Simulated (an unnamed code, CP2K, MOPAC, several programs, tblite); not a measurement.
Energy against volume for fluorite CdBr2, at fixed shape and fractional coordinates, computed by several methods (PBE and r2SCAN, where shown, with plane waves in the unnamed code); the cell shown is that of r2SCAN. It is cubic, Fm-3m (No. 225); conventional cell a = 6.941 Å, 27.86 Å³ an atom. Cd has 8 Br at 3.01 Å; Br has 4 Cd at 3.01 Å. (Calculated; spin-unpolarised; the phase may be known or hypothetical.) Energies count from each curve's lowest point; fits are third-order Birch-Murnaghan.

```
CELL_PARAMETERS angstrom
0.00000 3.47043 3.47043
3.47043 0.00000 3.47043
3.47043 3.47043 0.00000
ATOMIC_POSITIONS crystal
Cd 0.00000 0.00000 0.00000
Br 0.25000 0.25000 0.25000
Br 0.75000 0.75000 0.75000
```

Q: GFN2-xTB (tblite), on the shape of the cell shown, as a cluster of 96 atoms at the zone centre, gives
```
V (Å³/atom)  E (meV/atom)
     24.521        157.28
     26.193         66.76
     27.865         17.34
     29.537          0.00
     31.209          6.50
```
What equilibrium volume and bulk modulus follow?

A: V₀ = 29.85 Å³ an atom and B₀ = 39 GPa.

Q: PM7 (MOPAC), on the shape of the cell shown, as a cluster of 96 atoms at the zone centre, gives
```tsv
V (Å³/atom)	E (meV/atom)
24.521	39.26
26.193	0.00
27.865	25.93
29.537	98.77
31.209	205.00
```
What equilibrium volume and bulk modulus follow?

A: V₀ = 26.27 Å³ an atom and B₀ = 96 GPa.

Q: r2SCAN, on the shape of its own relaxed cell, gives
```csv
V (Å³/atom),E (meV/atom)
26.193,15.84
27.029,3.68
27.865,0.00
28.701,3.44
29.537,12.84
```
What equilibrium volume and bulk modulus follow?

A: V₀ = 27.85 Å³ an atom and B₀ = 45 GPa.

Q: PBE/SZV (CP2K), on the shape of the cell shown, gives

| V (Å³/atom) | E (meV/atom) |
| --- | --- |
| 24.521 | 238.06 |
| 26.193 | 113.05 |
| 27.865 | 41.22 |
| 29.537 | 6.97 |
| 31.209 | 0.00 |

What equilibrium volume and bulk modulus follow?

A: V₀ = 30.89 Å³ an atom and B₀ = 36 GPa. The lowest point lies at an end of the range, so the fit is barely bracketed.

GFN1-xTB (tblite), on the shape of the cell shown, as a cluster of 96 atoms at the zone centre:
```csv
V (Å³/atom),E (meV/atom)
24.521,81.20
26.193,21.36
27.865,0.00
29.537,5.89
31.209,30.97
```
This method gives a far smaller gap than DFT in a full basis, or none.
V₀ = 28.26 Å³ an atom and B₀ = 40 GPa.

Spin-orbit coupling is left out.

Wall-clock times, where recorded: r2SCAN single point in the unnamed code (5 runs, 3 atoms), 2.6 to 3.4 s each on 2 threads. They ran on Arm Neoverse V1. Each time covers all that its run computed. The hosts were shared, and the unnamed code was a development build.
